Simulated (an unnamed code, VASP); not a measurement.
# One calculation of EuS, two programs

```xyz
2
Lattice="0.0000 2.9932 2.9932 2.9932 0.0000 2.9932 2.9932 2.9932 0.0000" Properties=species:S:1:pos:R:3 pbc="T T T"
Eu    2.9932    2.9932    2.9932
S     0.0000    0.0000    0.0000
```

The cell was built by a generator and isn't the measured one.

Alike in both runs: functional PBE; k mesh 8 × 8 × 8; occupations gaussian, width 0.02 eV; collinear spin; Hubbard terms Eu f U = 6.0 eV.

The unnamed code relaxed the structure, and its values are those at the end. VASP's run is a single point on that final structure, the one shown.

|  | VASP | unnamed code |
| --- | --- | --- |
| version | VASP 6.6.1 | unnamed code |
| potentials or method | VASP PAW PBE potentials, release 64 (Eu, S) | scalar-relativistic, plane waves, PAW |
| plane-wave cutoff (eV) | 520 | 420 |
| valence electrons in the cell | 23 | 23 |

```csv
,VASP,unnamed code,unnamed code less VASP
gap on the k mesh at the Fermi level (eV),0.50,0.78,+0.281
least direct gap on the mesh (eV),0.77,1.19,+0.429
pressure (GPa),0.2,0.0,-0.24
net moment per atom (μB),3.50,3.50,0.000
size of the moment on the site where the two differ most (μB),6.72,6.87,+0.147
```

Site moments also hang on the region over which each program counts them. The programs project onto different local orbitals, so the same U acts differently.

Caveats: spin-orbit coupling is left out, which moves the levels of the heavy elements; a cell with one magnetic atom can't hold antiferromagnetic order, which such compounds often take. A k mesh can miss the band edges. The state reached can hang on the start; a lower one may exist.

Cost of the runs:

- unnamed code: 5.4 s of wall time on 4 threads of an Arm Neoverse V1, started by `dft run input.yaml --threads 4 --pin off --max-ram 10240MiB --backend cpu --events-out ev --progress --plain --runs-dir out`.

Each time is that of a single run on a host shared with other jobs, which can slow it. The unnamed code's time covers its whole relaxation, of 4 steps. The unnamed code was a development build. These times show the scale of the cost.
